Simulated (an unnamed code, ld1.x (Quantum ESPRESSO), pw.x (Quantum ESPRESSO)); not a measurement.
**Equation-of-state test of one TM potential (Hf (Z = 72))**

* Element: hafnium
* Generator: ld1.x (Quantum ESPRESSO) 7.5
* Type: norm-conserving Troullier–Martins (Kleinman–Bylander form)
* Functional: PBEsol
* Relativity: scalar-relativistic
* Frozen core: [Xe] 4f14
* Valence charge: 4
* Reference configuration: 5d1 6s0 6p0 (charge +3)
* Partial waves: 6s (bound, empty): rc 2.75 bohr; 6p (bound, empty): rc 2.45 bohr; 5d (bound): rc 2.55 bohr
* Local potential: the d channel
* Core correction: a·sin(br)/r model core inside 1.80 bohr

Atomic tests: cutoffs needed: 21 Ry and 25 Ry (the cutoffs (Ry, on a coarse ladder) from which the occupation-weighted sum of valence levels, in a spherical-Bessel basis at the reference potential, stays within 10 and 1 mRy of its value at 400 Ry); ghost test: ghost states, extra bound levels that the all-electron valence spectrum of the same l lacks: s at -56.8 eV, p at -20.8 eV; a true bound ghost makes a file unfit for plane-wave use (spherical-Bessel basis up to 400 Ry, 20 bohr box); configuration tests: 2 of 7 tests not solved or not reliable.

Crystal test: sc Hf in pw.x 7.5, no spin, 11³ k-points, Fermi–Dirac smearing 0.01 Ry, cutoffs 50/200 Ry. The reference is all-electron LAPW (unnamed code) with the same functional, mesh and smearing; V0 and B0 come from Birch–Murnaghan fits to the pressures at five volumes. Errors are pseudo minus all-electron; Δ is the rms difference of the E(V) curves that follow from these fits, minima aligned, over ±6 % about the mean V0. Mesh and smearing are coarse, so the numbers serve the comparison and aren't converged zero-temperature values; the lattice is a test structure that the element need not adopt.

All-electron: a0 = 2.868 Å (V0 = 23.60 Å³/atom), B0 = 77.8 GPa.

Q: How far does the potential miss the all-electron equation of state?

A: mean pressure error (GPa): +21.62. The pressure does not cross zero within the volumes sampled, so no fit is given. This is a poor potential for the solid. Note: ghost states, extra bound levels that the all-electron valence spectrum of the same l lacks: s at -56.8 eV, p at -20.8 eV. A true bound ghost makes a file unfit for plane-wave use. Atomic configuration tests: 2 of 7 tests not solved or not reliable.

```
V (Å³/atom)  P all-electron (GPa)  P pseudo (GPa)
     22.574                  3.72           25.61
     23.168                  1.48           23.26
     23.762                 -0.53           21.11
     24.356                 -2.33           19.14
     24.950                 -3.95           17.34
```

Q: At the middle volume, how do free energy and pressure move when the wave cutoff is lowered (ecutrho kept at four times it)?

A:

```csv
cutoff (Ry),shift of F (meV/atom),shift of P (GPa)
22,+155.3,-0.12
30,+70.9,-1.68
40,+7.0,-0.29
```

Input at the middle volume:

```
&control
  calculation='scf', prefix='x', pseudo_dir='./', outdir='./tmp', tstress=.true., disk_io='none'
/
&system
  ibrav=0, nat=1, ntyp=1, ecutwfc=50, ecutrho=200, nbnd=9,
  occupations='smearing', smearing='fd', degauss=0.01
/
&electrons
  conv_thr=1e-09, mixing_beta=0.4, electron_maxstep=70
/
ATOMIC_SPECIES
Hf 1.0 Hf.UPF
CELL_PARAMETERS angstrom
  2.87493258 0.00000000 0.00000000
  0.00000000 2.87493258 0.00000000
  0.00000000 0.00000000 2.87493258
ATOMIC_POSITIONS crystal
Hf 0.0000 0.0000 0.0000
K_POINTS automatic
11 11 11 0 0 0
```

```bash
pw.x < Hf.scf.in > Hf.scf.out
```

Lines of the output:

```
Message from routine setup:
     using ibrav=0 with symmetry is DISCOURAGED, use correct ibrav instead
     lattice parameter (alat)  =       5.4328  a.u.
     unit-cell volume          =     160.3539 (a.u.)^3
     number of electrons       =         4.00
     number of Kohn-Sham states=            9
     kinetic-energy cutoff     =      50.0000  Ry
     charge density cutoff     =     200.0000  Ry
     scf convergence threshold =      1.0E-09
     Exchange-correlation= PBESOL
     number of k points=    56  Fermi-Dirac smearing, width (Ry)=  0.0100
     iteration #  1     ecut=    50.00 Ry     beta= 0.40
     total energy              =     -13.94320211 Ry
     estimated scf accuracy    <       1.90560066 Ry
     iteration #  2     ecut=    50.00 Ry     beta= 0.40
     total energy              =     -13.75302399 Ry
     estimated scf accuracy    <       0.44560744 Ry
     iteration #  3     ecut=    50.00 Ry     beta= 0.40
     negative rho (up, down):  1.815E-04 0.000E+00
     total energy              =     -14.96824249 Ry
     estimated scf accuracy    <       0.92435130 Ry
     iteration #  4     ecut=    50.00 Ry     beta= 0.40
     total energy              =     -12.77635981 Ry
     estimated scf accuracy    <       3.68414895 Ry
     iteration #  5     ecut=    50.00 Ry     beta= 0.40
     total energy              =     -13.85468698 Ry
     estimated scf accuracy    <       0.81695638 Ry
     iteration #  6     ecut=    50.00 Ry     beta= 0.40
     total energy              =     -13.76863713 Ry
     estimated scf accuracy    <       0.20726490 Ry
     iteration #  7     ecut=    50.00 Ry     beta= 0.40
     total energy              =     -13.79949473 Ry
     estimated scf accuracy    <       0.10393503 Ry
     iteration #  8     ecut=    50.00 Ry     beta= 0.40
     total energy              =     -13.83113326 Ry
     estimated scf accuracy    <       0.01953476 Ry
     [... 5 iterations left out ...]
     iteration # 14     ecut=    50.00 Ry     beta= 0.40
     total energy              =     -13.82629892 Ry
     estimated scf accuracy    <       0.00001157 Ry
     iteration # 15     ecut=    50.00 Ry     beta= 0.40
     total energy              =     -13.82630694 Ry
     estimated scf accuracy    <       0.00009873 Ry
     iteration # 16     ecut=    50.00 Ry     beta= 0.40
     total energy              =     -13.82630330 Ry
     estimated scf accuracy    <       0.00002447 Ry
     iteration # 17     ecut=    50.00 Ry     beta= 0.40
     total energy              =     -13.82630631 Ry
     estimated scf accuracy    <       0.00000016 Ry
     iteration # 18     ecut=    50.00 Ry     beta= 0.40
     total energy              =     -13.82630603 Ry
     estimated scf accuracy    <       0.00000106 Ry
     iteration # 19     ecut=    50.00 Ry     beta= 0.40
     total energy              =     -13.82630619 Ry
     estimated scf accuracy    <       0.00000003 Ry
     iteration # 20     ecut=    50.00 Ry     beta= 0.40
     total energy              =     -13.82630616 Ry
     estimated scf accuracy    <       0.00000031 Ry
     iteration # 21     ecut=    50.00 Ry     beta= 0.40
     the Fermi energy is     7.3966 ev
!    total energy              =     -13.82630619 Ry
     estimated scf accuracy    <          8.9E-10 Ry
     smearing contrib. (-TS)   =      -0.00130971 Ry
     The total energy is F=E-TS. E is the sum of the following terms:
     one-electron contribution =       3.27883257 Ry
     hartree contribution      =       1.28591572 Ry
     xc contribution           =     -10.03374678 Ry
     ewald contribution        =      -8.35599799 Ry
     convergence has been achieved in  21 iterations
          total   stress  (Ry/bohr**3)                   (kbar)     P=      211.13
     Message from routine punch:
     Nothing written, as per user request (disk_io='none')
```

The run at the middle volume (56 k-points, 21 iterations) took about 6.3 s on one core of a shared host (Intel(R) Xeon(R) Platinum 8488C, 192 threads, 744 GiB, load 69).
